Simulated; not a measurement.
**A decomposition energy, worked out: Te2Pb5Se3**

The calculation used DFT PBE, scalar-relativistic, plane waves, PAW. All cells share a 420 eV cutoff and Γ-centred k meshes spaced at most about 0.3 Å⁻¹ (2π included). No spin polarisation.

Energies over the elements count from the elements' standard structures at the same level, with no fitted energy shifts.

All energies are static (0 K, no zero-point motion). Spin–orbit coupling, which can matter for Pb and Te, is left out. The reference forms of Se and Te are held partly by dispersion forces, which this level lacks.

A trial structure of Te2Pb5Se3 (reached from: Te and Se ordered on rock salt sites; relaxed: space group I4/mmm (No. 139), a = 4.510 Å, c = 31.752 Å) has a formation energy of -0.482 eV/atom. At its composition the lowest mixture among the elements and 6 reference phases computed alike (others may be missing) consists of these:

```json
{"phase": "PbSe (Fm-3m)", "source": "Materials Project", "ΔE_f (eV/atom)": "-0.565"}
{"phase": "TePb (Fm-3m)", "source": "textbook type", "ΔE_f (eV/atom)": "-0.408"}
```

**Question.** Write the balanced decomposition and find its energy per atom, per formula unit and per mole of formula units.

**Answer.** Balancing Te, Pb and Se gives Te2Pb5Se3 → 3 PbSe + 2 TePb. The left side holds 10 atoms, and the products take 6/10 (PbSe) and 4/10 (TePb) of them. The mixture therefore lies at 6/10 × (-0.565) + 4/10 × (-0.408) = -0.502 eV/atom. The reaction energy is -0.502 − (-0.482) = -0.020 eV/atom. Times 10 atoms that is -0.200 eV per Te2Pb5Se3, and times 96.485 it is -19 kJ per mole of Te2Pb5Se3. Decomposition is downhill, so the trial structure is unstable against this mixture. A margin this small is within the errors of the functional.
